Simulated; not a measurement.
**LaN (WC type): other levels of theory at one geometry**

One table from this session's results is given with a row withheld; the runs are named, their logs left out.

Program: an electronic-structure code. Level of theory: DFT at several levels, plane waves, PAW. These are calculated values, not measurements.

1 further run of the same task is left out (it didn't finish). Runs told in other sessions of the task aren't counted.

## The starting structure

It takes space group P-6m2 (No. 187, hexagonal). The conventional cell has a = 3.567 Å, b = 3.567 Å, c = 3.248 Å, α = 90.00°, β = 90.00°, γ = 120.00°. La (site symmetry -6m2) has 6 N at 2.62 Å in its first shell of neighbours. Around N (site symmetry -6m2) lie 6 La at 2.62 Å.

Structure file:

```
La N
1.0
     3.56703    0.00000    0.00000
    -1.78352    3.08914    0.00000
     0.00000    0.00000    3.24760
La N
1 1
Direct
  0.00000 0.00000 0.00000
  0.66667 0.33333 0.50000
```

This cell comes from an earlier session at PBE: 17.893 Å³/atom at 0.01 GPa, on a 12×12×10 mesh, a metal on this mesh.

Levels to run: PBE+SOC; r²SCAN; PBEsol; LDA. Hardware: 2 threads of Arm Neoverse V2, shared host.

Set-up of the first run:

input.yaml reads:

```yaml
crystal:
  lattice:
    - [3.5670322374, 0.0, 0.0]
    - [-1.7835161187, 3.0891405337, 0.0]
    - [0.0, 0.0, 3.2475952311]
  atoms:
    - { symbol: La, position: [0.0, 0.0, 0.0] }
    - { symbol: "N", position: [0.6666666667, 0.3333333333, 0.5] }
basis:
  ecutwfc: 420
  ecutrho_ratio: 4
kpoints:
  mp_grid: { grid: [12, 12, 10] }
hamiltonian:
  xc: pbe
scf:
  occupations: { method: gaussian, width: 0.05 }
output:
  forces: true
  stress: true
  eigenvalues: true
  populations: true
  hubbard: { sites: [{ species: La, l: f }] }
  dos: { projected: true, de: 0.02 }
  write_density: true
  write_potential: true
  elf: true
  volumetric_format: npy
magnetization:
  noncollinear: true
  spin_orbit: true
```

Started as:

```
$ dft run input.yaml --threads 2 --pin off --max-ram 2662MiB --backend cpu --events-out ev --progress --plain --runs-dir out
```

Among the steps run: PBE+SOC; r²SCAN; PBEsol; LDA.

One table of the session follows, with a row left open; its other results are not shown here.

```
  level  pressure (GPa)
    PBE             0.0
    LDA            -7.3
 PBEsol               ?
PBE+SOC             0.0
 r²SCAN            -0.7
```

**Question.** Estimate the row for PBEsol.

The run gave: pressure (GPa): -4.5. In the column «pressure (GPa)» it lies between LDA (-7.3) and r²SCAN (-0.7).

The pressure runs from -7.3 GPa (LDA) to 0.0 GPa (PBE); a negative pressure means that level wants a smaller cell, a positive one a larger cell. Total energies of different levels have different zeros and can't be compared.

Wall time of the runs with 2 atoms in the input: LDA single point, 2.8 s; PBEsol single point, 3.1 s; r2SCAN single point, 6.4 s; PBE single point, 13 s; PBE single point with spin-orbit coupling, 14 s. They ran on 2 threads of Arm Neoverse V2. The times give a sense of scale, and aren't a controlled comparison. The machines were shared, and the program was a development build.
